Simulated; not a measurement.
## Ga2SSe bilayer (AB) in a perpendicular field

Wanted: the out-of-plane response of the Ga2SSe bilayer (AB). A positive field points along +c.

Calculated with an electronic-structure code; plane-wave DFT, r2SCAN-D4, built-in PAW, in the first sound run; inputs show where later runs differ.

**1. Starting point**

The cell holds 8 atoms: 2 Se, 4 Ga and 2 S. Its edges and angles: a = 3.705 Å, b = 3.705 Å, c = 55.009 Å, α = 90.0°, β = 90.0°, γ = 120.0°. Regions: layer 1: Ga2SSe, 4 atoms (1 Se, 2 Ga and 1 S); layer 2: Ga2SSe, 4 atoms (1 Se, 2 Ga and 1 S). Vacuum lies along c.

**2. Relaxing the slab**

The starting cell is a guess, so the in-plane lattice and the atoms are relaxed first, with the slab cut off from its images along the normal.

The input, input.yaml:

```yaml
crystal:
  lattice:
    - [3.705, 0.0, 0.0]
    - [-1.8525, 3.208624121, 0.0]
    - [0.0, 0.0, 55.009350595]
  atoms:
    - { symbol: Se, position: [0.3333333333, 0.6666666667, 0.3908426434] }
    - { symbol: Ga, position: [0.0, 0.0, 0.4125570936] }
    - { symbol: Ga, position: [0.0, 0.0, 0.4569131889] }
    - { symbol: S, position: [0.3333333333, 0.6666666667, 0.4722774404] }
    - { symbol: Se, position: [0.6666666667, 0.3333333333, 0.5277225596] }
    - { symbol: Ga, position: [0.3333333333, 0.6666666667, 0.5494370098] }
    - { symbol: Ga, position: [0.3333333333, 0.6666666667, 0.5937931051] }
    - { symbol: S, position: [0.6666666667, 0.3333333333, 0.6091573566] }
  periodic: [true, true, false]
kpoints:
  mp_grid: { grid: [12, 12, 1] }
hamiltonian:
  xc: r2scan
  dispersion: d4
scf:
  occupations: { method: fermi_dirac, width: 0.05 }
  convergence: { dr2_threshold: 1.0e-09 }
relax:
  f_tol: 0.004
  max_steps: 90
  cell: {}
output:
  write_potential: true
  write_density: true
  volumetric_format: npy
```

Run with:

```console
> dft run input.yaml --threads 4 --pin off --max-ram 12288MiB --backend cpu --events-out ev --progress --plain --runs-dir out
```

Numbers of over 12 decimals in the logs are rounded to 6 here.

The program printed:

```text
Warning: relax.cell: scf.convergence.dr2_threshold = 1e-9 eV is looser than the 1.65148840865e-10 eV advised for a relaxation that steers and ends on the stress (1e-10 eV for each atom of the cell: 8, times the square of relax.cell.stress_2d_tol = 0.05 N/m over 22.0 Å (the atoms' height at the walk's start and 5 Å past either face), 2.272e-2 GPa, over a crystal's default 0.05). What an SCF threshold leaves in a stress goes as its square root, and in the free energy as the threshold itself, and one threshold admits the most on a small cell: [figures from the program's tests cut] Set scf.convergence.dr2_threshold to 1.65148840865e-10 eV or tighter. [rest of the remark cut]
Engine: dft, x86_64-unknown-linux-gnu
Pseudopotentials: kind: paw
Pseudopotential: Se, paw, valence charge 16, recommended cutoff 500 eV (meta_gga), Se.paw
Pseudopotential: Ga, paw, valence charge 13, recommended cutoff 500 eV (meta_gga), Ga.paw
Pseudopotential: S, paw, valence charge 6, recommended cutoff 500 eV (meta_gga), S.paw
Functional definition: r2SCAN
  parameter k0 = 0.174
  parameter k1 = 0.065
  parameter a1 = 4.9479
  exchange = r2scan_x(k0 = k0, k1 = k1, a1 = a1)
  correlation = r2scan_c
Crystal: 8 atoms, lattice volume = 653.949 Å³
Basis set: ecut = 500 eV, 16617 PW (Γ), exchange–correlation on 120×120×1620 points (64 copies of the dense FFT grid, shifted against one another)
Bands: 58, of which v1, the nominal top of the filled ones, is band 48 counted from 1 (47 counted from 0)
Symmetry: 6 space group operations
Space group: P3m1 (ITA 156), of the structure as read, at distance tolerance 8.7e-5 Å
k-points: 19 of 144 (time reversal used)
Non-local potential: Se, projectors of the file, l = 0: 2, l = 1: 2, l = 2: 3, l = 3: 1
Non-local potential: Ga, projectors of the file, l = 0: 2, l = 1: 2, l = 2: 3, l = 3: 1
Non-local potential: S, projectors of the file, l = 0: 2, l = 1: 2, l = 2: 2
PAW form: soft (Blöchl's): semilocal exchange-correlation on the pseudo side does not see the compensation charge
PAW frozen core: Se, regenerated for the run's functional (the file was generated under x = pbe(κ = 0.804, μ = 0.219515), c = pbe(β = 0.066725))
PAW frozen core: Ga, regenerated for the run's functional (the file was generated under x = pbe(κ = 0.804, μ = 0.219515), c = pbe(β = 0.066725))
PAW frozen core: S, regenerated for the run's functional (the file was generated under x = pbe(κ = 0.804, μ = 0.219515), c = pbe(β = 0.066725))
PAW one-centre angular grid: Se, 590 points (default); XC on 160 Gauss nodes
PAW one-centre angular grid: Ga, 590 points (default); XC on 160 Gauss nodes
PAW one-centre angular grid: S, 302 points (default); XC on 160 Gauss nodes
Initial density: superposition of atomic densities (neutral atoms: chi_scale 0, normalization atom), corrected by the library's trained network
Initial wavefunctions: pseudopotential atomic-orbital guess
Functional: x = r2scan, c = r2scan; τ floored in thin density (d = 2e-4 eV/Å³)
SCF iter   1: F=—  HF=-27935.304359 eV  |F-HF|=—  |Δ(HF+E_count)|=         —  Δρ=4.25e-3  dr2=5.93e-2  dr2_τ=2.92e-2  ethr=1.77e-3  ⟨swp⟩=11.6  Hψ=5903  notcnv=0  defer=13
preconditioner: auto → Resta (q_TF=auto, 1.982 Å⁻¹)  ε∞=1.7  [insulator: Δε(μ)=1.548 eV  Ē_g=15.246 eV  σ=0.050 eV  W_gap=1.00  n_scr=64 (ndim 8)  ℏωp=12.7 eV  f_vac=0.718  D(μ)=0.00/eV (n_scr^D=0)  ε∞_Penn≈1.7  vacuum switching on, ρ_ref=1.7e-2 e/Å³]
SCF iter   2: F=—  HF=-27935.361134 eV  |F-HF|=—  |Δ(HF+E_count)|=   5.68e-2  Δρ=1.36e-3  dr2=2.46e-2  dr2_τ=5.84e-4  ethr=6.17e-5  ⟨swp⟩=3.7  Hψ=2891  notcnv=0  defer=77
SCF iter   3: F=—  HF=-27935.359464 eV  |F-HF|=—  |Δ(HF+E_count)|=   1.67e-3  Δρ=1.06e-3  dr2=1.14e-2  dr2_τ=7.80e-5  ethr=2.56e-5  ⟨swp⟩=3.1  Hψ=1895  notcnv=0  defer=77
SCF iter   4: F=—  HF=-27935.360314 eV  |F-HF|=—  |Δ(HF+E_count)|=   8.50e-4  Δρ=6.89e-4  dr2=8.13e-3  dr2_τ=5.71e-5  ethr=1.19e-5  ⟨swp⟩=2.9  Hψ=1826  notcnv=0  defer=82
SCF iter   5: F=—  HF=-27935.359589 eV  |F-HF|=—  |Δ(HF+E_count)|=   7.25e-4  Δρ=3.48e-4  dr2=1.06e-3  dr2_τ=6.19e-6  ethr=8.47e-6  ⟨swp⟩=2.3  Hψ=1258  notcnv=0  defer=82
SCF iter   6: F=—  HF=-27935.359519 eV  |F-HF|=—  |Δ(HF+E_count)|=   7.08e-5  Δρ=8.19e-5  dr2=7.80e-5  dr2_τ=4.95e-7  ethr=1.11e-6  ⟨swp⟩=2.8  Hψ=1799  notcnv=0  defer=82
SCF iter   7: F=—  HF=-27935.359519 eV  |F-HF|=—  |Δ(HF+E_count)|=   1.88e-7  Δρ=2.52e-5  dr2=5.44e-6  dr2_τ=5.02e-8  ethr=8.13e-8  ⟨swp⟩=3.1  Hψ=2024  notcnv=0  defer=82
SCF iter   8: F=—  HF=-27935.359628 eV  |F-HF|=—  |Δ(HF+E_count)|=   1.09e-4  Δρ=1.03e-5  dr2=5.74e-6  dr2_τ=4.32e-8  ethr=5.67e-9  ⟨swp⟩=2.8  Hψ=1915  notcnv=0  defer=81
SCF iter   9: F=—  HF=-27935.359627 eV  |F-HF|=—  |Δ(HF+E_count)|=   6.34e-7  Δρ=4.55e-6  dr2=2.56e-7  dr2_τ=3.62e-9  ethr=5.67e-9  ⟨swp⟩=2.4  Hψ=1229  notcnv=0  defer=81
SCF iter  10: F=—  HF=-27935.359627 eV  |F-HF|=—  |Δ(HF+E_count)|=   1.62e-8  Δρ=1.36e-6  dr2=1.60e-8  dr2_τ=4.13e-10  ethr=2.67e-10  ⟨swp⟩=2.9  Hψ=2073  notcnv=0  defer=81
SCF iter  11: F=—  HF=-27935.359627 eV  |F-HF|=—  |Δ(HF+E_count)|=   5.13e-9  Δρ=5.64e-7  dr2=2.02e-9  dr2_τ=5.68e-11  ethr=1.67e-11  ⟨swp⟩=2.8  Hψ=1985  notcnv=0  defer=81
SCF iter  12: F=-27935.359627 eV  HF=-27935.359627 eV  |F-HF|=7.68e-10  |Δ(HF+E_count)|=   2.46e-9  Δρ=2.78e-7  dr2=5.85e-10  dr2_τ=1.66e-11  ethr=1.04e-12  ⟨swp⟩=11.1  Hψ=8171  notcnv=0
SCF 1 converged in 12 iterations: F = -27935.359627 eV  dr2 = 5.85e-10
  greatest PAW one-centre occupation: 1.000 electrons in one spin orbital (limit 2), on the Se atom at site 0 (counted from 0), in its partial waves of l = 2
relax step   1: F+E_penalty+E_count = -27935.35962745 eV  Δ(F+E_penalty+E_count) = +0.000e0 eV  max|allowed force component| = 1.246e0 eV/Å  Δτ_max = 0.0000 Å  P = +1.407 N/m  Ω = 653.949 Å³  fix = [c, alpha, beta]  reactions: c +0.000 N/m  (12 SCF iters, accepted)
Crystal: 8 atoms, lattice volume = 641.065 Å³
Basis set: ecut = 500 eV, 16401 PW (Γ), exchange–correlation on 120×120×1620 points (64 copies of the dense FFT grid, shifted against one another)
Initial density: handed on by an earlier stage of this run
Initial wavefunctions: those handed on with the density
iter 1 solved again at ethr=3.25e-4 eV; its pass at ethr=3.10e-3 eV (dr2=3.12e-1 eV) is discarded
SCF iter   1: F=—  HF=-27935.537183 eV  |F-HF|=—  |Δ(HF+E_count)|=         —  Δρ=4.99e-3  dr2=3.14e-1  dr2_τ=2.80e-1  ethr=3.25e-4  ⟨swp⟩=2.7  Hψ=6262  notcnv=0
[...]
SCF 3 converged in 13 iterations: F = -27935.594737 eV  dr2 = 3.51e-10
relax step   3: F+E_penalty+E_count = -27935.59473749 eV  Δ(F+E_penalty+E_count) = -9.542e-3 eV  max|allowed force component| = 1.134e-1 eV/Å  Δτ_max = 0.1949 Å  P = -0.074 N/m  Ω = 642.011 Å³  energy of the carried Pulay correction = +7.577e-4 eV  fix = [c, alpha, beta]  reactions: c -0.000 N/m  (13 SCF iters, accepted)
[...]
relax step   4: F+E_penalty+E_count = -27935.59808668 eV  Δ(F+E_penalty+E_count) = -3.349e-3 eV  max|allowed force component| = 2.889e-2 eV/Å  Δτ_max = 0.0499 Å  P = +0.005 N/m  Ω = 640.472 Å³  energy of the carried Pulay correction = +8.564e-4 eV  fix = [c, alpha, beta]  reactions: c +0.000 N/m  (11 SCF iters, accepted)
[...]
relax step   5: F+E_penalty+E_count = -27935.59838276 eV  Δ(F+E_penalty+E_count) = -2.961e-4 eV  max|allowed force component| = 1.101e-2 eV/Å  Δτ_max = 0.0230 Å  P = +0.017 N/m  Ω = 640.770 Å³  energy of the carried Pulay correction = +8.372e-4 eV  fix = [c, alpha, beta]  reactions: c +0.000 N/m  (10 SCF iters, accepted)
[...]
relax step   6: F+E_penalty+E_count = -27935.59838855 eV  Δ(F+E_penalty+E_count) = -5.784e-6 eV  max|allowed force component| = 1.486e-3 eV/Å  Δτ_max = 0.0007 Å  P = +0.006 N/m  Ω = 640.886 Å³  energy of the carried Pulay correction = +8.298e-4 eV  fix = [c, alpha, beta]  reactions: c +0.000 N/m  (8 SCF iters, accepted)
Basis set: ecut = 500 eV, 16401 PW (Γ), exchange–correlation on 108×108×1620 points (64 copies of the dense FFT grid, shifted against one another)
Initial wavefunctions: pseudopotential atomic-orbital guess (no wavefunctions were taken with the density)
iter 1 solved again at ethr=9.05e-8 eV; its pass at ethr=3.10e-3 eV (dr2=8.69e-5 eV) is discarded
SCF iter   1: F=—  HF=-27935.597508 eV  |F-HF|=—  |Δ(HF+E_count)|=         —  Δρ=1.30e-5  dr2=3.56e-7  dr2_τ=2.67e-7  ethr=9.05e-8  ⟨swp⟩=6.1  Hψ=10928  notcnv=0
preconditioner: auto → Resta (q_TF=auto, 1.988 Å⁻¹)  ε∞=1.7  [insulator: Δε(μ)=2.144 eV  Ē_g=15.083 eV  σ=0.050 eV  W_gap=1.00  n_scr=52 (ndim 8)  ℏωp=12.8 eV  f_vac=0.708  D(μ)=0.00/eV (n_scr^D=0)  ε∞_Penn≈1.7  vacuum switching on, ρ_ref=1.6e-2 e/Å³]
SCF iter   2: F=—  HF=-27935.597612 eV  |F-HF|=—  |Δ(HF+E_count)|=   1.05e-4  Δρ=8.52e-6  dr2=1.95e-7  dr2_τ=1.24e-8  ethr=3.71e-10  ⟨swp⟩=3.2  Hψ=2541  notcnv=0
SCF iter   3: F=—  HF=-27935.597612 eV  |F-HF|=—  |Δ(HF+E_count)|=   1.02e-7  Δρ=1.57e-6  dr2=7.04e-8  dr2_τ=1.47e-9  ethr=2.03e-10  ⟨swp⟩=2.3  Hψ=1919  notcnv=0
SCF iter   4: F=—  HF=-27935.597612 eV  |F-HF|=—  |Δ(HF+E_count)|=   2.14e-8  Δρ=7.66e-7  dr2=2.39e-8  dr2_τ=2.92e-10  ethr=7.33e-11  ⟨swp⟩=2.7  Hψ=2025  notcnv=0
SCF iter   5: F=-27935.597612 eV  HF=-27935.597612 eV  |F-HF|=3.38e-10  |Δ(HF+E_count)|=   2.14e-9  Δρ=3.79e-7  dr2=7.58e-10  dr2_τ=2.06e-11  ethr=1.04e-12  ⟨swp⟩=13.5  Hψ=9504  notcnv=0
SCF 7 converged in 5 iterations: F = -27935.597612 eV  dr2 = 7.58e-10
relax step   7: F+E_penalty+E_count = -27935.59761214 eV  Δ(F+E_penalty+E_count) = +7.764e-4 eV  max|allowed force component| = 1.437e-3 eV/Å  Δτ_max = 0.0000 Å  P = -0.001 N/m  Ω = 640.886 Å³  fix = [c, alpha, beta]  reactions: c -0.000 N/m  stress off target by 5.18e-4 N/m on what of the cell is left free  SCF on the basis re-selected at this cell (its energy is not comparable with the rows above)  (5 SCF iters)
basis re-selected at this cell: Δ(F+E_penalty+E_count) = +7.764e-4 eV, ΔP = -0.007 N/m vs the last step (what re-selecting the basis moved, of the pressure what is left beyond the Pulay correction that the steps carried, after the strain that the cell walked since its last selection, with what the two solves' SCF thresholds leave and, on support functions, any second-order correction that the steps lacked; it is no measure of the basis error at this ecutwfc). The dense FFT grid was sized anew with the basis: this SCF ran on 27×27×405 points, the steps before it on 30×30×405, so part of this shift can come from that change (see relax.cell in the input reference). [rest of the remark cut]
WARN: The output density's exchange-correlation potential varies sharply where the density is thin. Do not read a vacuum level from v_tot or v_xc, or from such a field of the output density. On a cell that repeats whose density bears no net charge and no dipole along the vacuum's axis use v_es (v_loc + v_h of the components); under efield.dipole_correction with no amplitude use v_es + v_field, which holds any externa [...]
SCF converged after 5 iterations
Free energy (F): -27935.597612 eV
Harris-Foulkes:  -27935.597612 eV  (|F-HF|=3.38e-10)
Internal energy: -27935.597612 eV  (E = F + TS)
E sigma→0 (E₀):  -27935.597612 eV
Fermi energy:    -4.822674 eV
--- Per-component energies (eV) ---
  E_band       = -2325.117390
  E_kinetic    = 910.505115
  E_local      = -639609.018978  (includes V_loc(G=0)·N_el)
  E_nonlocal   = 574.480619
  E_hartree    = 318850.624754
  E_xc         = -628.730086
  E_vxc        = -637.667920  (∫ρ·V_xc dr)
  E_paw        = -13084.852904  (= ΣΔE_a)
  E_vpaw       = -1296.740239  (= ΣTr[D̂ρ^β])
  E_aug_tail   = -0.000589  (compensation charges beyond the density's cutoff)
  E_vtau       = 32.074971  (kinetic-family band-sum trace: ∫τ·v_τ [+ j·A + Jᵃ·Aᵃ] dr)
  E_ewald      = 305058.657490
  E_disp       = -0.901678  (pairwise vdW)
  E_core_change = -6.361353  (= ΣΔE_core)
  E_smearing   = -0.000000  (= −TS)
  E_closure    = -0.000000  (closes the sum)
  Σ components = -27935.597612   (vs F -27935.597612, Δ=0.00e0)
--- Forces (eV/Å), atoms counted from 1 ---
  atom   1  Se     0.00000000     0.00000000     0.00051202
  atom   2  Ga    -0.00000000    -0.00000000    -0.00076103
  atom   3  Ga    -0.00000000    -0.00000000    -0.00004436
  atom   4  S      0.00000000     0.00000000     0.00024628
  atom   5  Se     0.00000000     0.00000000     0.00126516
  atom   6  Ga    -0.00000000    -0.00000000    -0.00143577
  atom   7  Ga    -0.00000000    -0.00000000    -0.00029229
  atom   8  S      0.00000000     0.00000000     0.00052079
  max |Σ_I F_I| component: 1.08e-5 eV/Å
--- 2D stress c σ (N/m, compression-positive) ---
       -0.000518      -0.000000       0.000000
       -0.000000      -0.000518       0.000000
        0.000000       0.000000      -0.000000
  P = ½ c Tr σ = -0.0005 N/m
--- Band table (eV; the first three rows and the last of 19) ---
  k-point 0: bands = [... 44 lower, -6.5864, -6.4140, -6.4140, -5.9447, -3.6456, -3.2360, -2.4261, -2.1936 (-2.1936°), ... 6 higher]
  k-point 1: bands = [... 44 lower, -6.7145, -6.5415, -6.4990, -5.9164, -3.2192, -2.8760, -2.0159 (-2.0159°), -1.7940 (-1.7940°), ... 6 higher]
  k-point 2: bands = [... 44 lower, -7.0304, -6.8559, -6.4559, -5.9828, -2.6927, -2.4330, -2.2570, -2.0433, ... 6 higher]
  k-point 18: bands = [... 44 lower, -7.9905, -7.9164, -7.7550, -7.6461, -3.4305, -3.2792, -2.2414, -2.0515, ... 6 higher]
  ° read free of the cell's end (the report's vacuum.weakly_bound_levels)
--- Relaxed structure (6 steps of the walk, 6 accepted, 1 SCFs on fresh bases) ---
  F+E_penalty+E_count = -27935.59761214 eV   max|allowed force component| = 1.437e-3 eV/Å   (the final SCF, on the basis selected at the relaxed cell)
  cell:  # Å, volume = 640.8860 Å³
    - [3.667810, 2.752611506569249e-18, 0]
    - [-1.833905, 3.176417, 0]
    - [0, 0, 55.009350595]
  atoms:
    - { symbol: Se, position: [0.333333, 0.666667, 0.386481] }
    - { symbol: Ga, position: [-2.9148226562428924e-17, -3.238150488543893e-17, 0.408217] }
    - { symbol: Ga, position: [-2.9433815198848336e-17, -3.238150488543892e-17, 0.452457] }
    - { symbol: S, position: [0.333333, 0.666667, 0.471127] }
    - { symbol: Se, position: [0.666667, 0.333333, 0.530525] }
    - { symbol: Ga, position: [0.333333, 0.666667, 0.552228] }
    - { symbol: Ga, position: [0.333333, 0.666667, 0.596473] }
    - { symbol: S, position: [0.666667, 0.333333, 0.615192] }
```

Run time: 2.6 min. Hardware: 4 threads of AMD EPYC 9R14 (Zen 4), shared host; peak memory 2.9 GiB; 10 min of CPU time.

Step by step:

```
step  energy less that of the first step (eV)  largest force component (eV/Å)  volume (Å³)
   1                                   0.0000                          1.2456       653.95
   2                                  -0.2256                          0.1542       641.06
   3                                  -0.2351                          0.1134       642.01
   4                                  -0.2385                          0.0289       640.47
   5                                  -0.2388                          0.0110       640.77
   6                                  -0.2388                          0.0015       640.89
  7*                                  -0.2380                          0.0014       640.89
```

Relaxation steps marked * repeat the geometry before them on a plane-wave basis chosen anew for their cell, so energy and pressure can jump there.

The run keeps the 6 symmetry operations that it works with, so distortions that break them were not tested.

```
cell as run  before  after  change
      a (Å)   3.705  3.668  -1.0 %
      b (Å)   3.705  3.668  -1.0 %
```

The atoms that moved most (Å, along periodic axes as changes of fractional coordinates times the final cell, across vacuum about the mean position):

```
atom     dx     dy      dz  length
  S8  0.000  0.000   0.332   0.332
 Ga3  0.000  0.000  -0.245   0.245
 Se1  0.000  0.000  -0.240   0.240
 Ga2  0.000  0.000  -0.239   0.239
 Se5  0.000  0.000   0.154   0.154
 Ga6  0.000  0.000   0.154   0.154
 Ga7  0.000  0.000   0.147   0.147
  S4  0.000  0.000  -0.063   0.063
```

Numbers from this step:

```yaml
gap_on_the_k_mesh: 2.144 eV
```

The lattice constant a goes from 3.705 to 3.668 Å.

[end of part 1 of 4]

[Logs are printed without paths, hosts, clocks, repeated set-up lines and the standing remarks that a program may print on its own settings, such as how far it seeks lower states.]

[Hosts, paths, dates, database ids (printed as entryN), source tags and the programs' standing remarks are cut or masked in the printed files.]

[Maps of the electrostatic potential energy from the program leave out the sawtooth potential of an applied field or a dipole correction, so their vacuum need not be flat; planar profiles and work functions include it.]
